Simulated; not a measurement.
The calculation used DFT PBE, scalar-relativistic, plane waves, PAW. Cutoff 420 eV, Γ-centred meshes of about 0.25 Å⁻¹ or finer for metals and 0.3 Å⁻¹ for insulators (2π included), Gaussian smearing. No spin polarisation.

These are static total energies at zero pressure.

Compare these two cells of Mg6ZrN, each relaxed at this level.

A.

```
CELL_PARAMETERS angstrom
3.22126 0.00000 0.00000
-1.61063 2.78970 0.00000
0.00000 0.00000 18.00839
ATOMIC_POSITIONS crystal
Mg 0.33333 0.66667 0.13876
Mg 0.00000 0.00000 0.28612
Mg 0.66667 0.33333 0.85675
Mg 0.33333 0.66667 0.42813
Mg 0.00000 0.00000 0.56917
Mg 0.33333 0.66667 0.71146
Zr 0.00000 0.00000 0.00234
N 0.66667 0.33333 0.07227
```

B.

```
CELL_PARAMETERS angstrom
-1.59265 1.59265 15.87563
1.59265 -1.59265 15.87563
1.59265 1.59265 -15.87563
ATOMIC_POSITIONS crystal
Mg 0.14269 0.14269 0.00000
Mg 0.71390 0.71390 0.00000
Mg 0.28610 0.28610 0.00000
Mg 0.85732 0.85732 0.00000
Mg 0.57272 0.57272 0.00000
Mg 0.42728 0.42728 0.00000
Zr 0.00000 0.00000 0.00000
N 0.50000 0.50000 0.00000
```

Problem. Which would you expect to be lower, and how large is the difference?

Solution. B is lower, by 50 meV/atom. A has space group P3m1 (No. 156), 20.2 Å³/atom and no gap on its mesh; B has space group I4/mmm (No. 139), 20.1 Å³/atom and no gap. Counting Mg or Zr atoms around N (for each partner element, those within 1.25 times its shortest distance or 1.15 times the sum of covalent radii, where it is the nearest in units of that sum or under 1.3; a plus sign parts groups by distance over the sum of covalent radii), A has N 3+3 and B has N 4+2. In A, around Mg on its first site lie 3 N at 2.21 Å, 3 Zr at 3.08 Å and 9 Mg at 3.22–3.24 Å; Zr has 3 N at 2.25 Å, 6 Mg at 3.08–3.21 Å and 6 Zr at 3.22 Å; around N lie 3 Mg at 2.21 Å and 3 Zr at 2.25 Å; 5 more sites not described. In B, Mg on its first site is surrounded by 12 Mg at 3.16–3.19 Å; Zr is surrounded by 4 N at 2.25 Å, 4 Zr at 3.19 Å and 8 Mg at 3.23 Å; around N lie 4 Zr at 2.25 Å and 2 Mg at 2.31 Å; 2 more sites not described. Both come from trial cells of a structure search, whose lowest cell (P4/nmm, 20.3 Å³/atom) lies 58 meV/atom below the lower of the two.

A magnetic state wasn't ruled out in cells without spin, among them P3m1. Trial moments fell under 0.15 μB along the way in I4/mmm; another start might hold them. Cells relaxed within their symmetry can be saddle points. Some structure types and database cells were kept out of the candidates from the start, so a known form may be missing.

Wall times, where recorded: PBE single point (2 runs, 8 atoms), 12 to 61 s each; PBE cell relaxation (3 runs, 8 to 16 atoms), 2.3 to 5 min each. They ran on one thread of Intel Xeon Platinum 8375C (Ice Lake). Launch command: `dft run input.yaml --threads 1 --pin off --max-ram 2560MiB --backend cpu --events-out ev --progress --plain --runs-dir out`. This isn't a like-for-like benchmark. The hosts were shared with other jobs. The program was a development build.
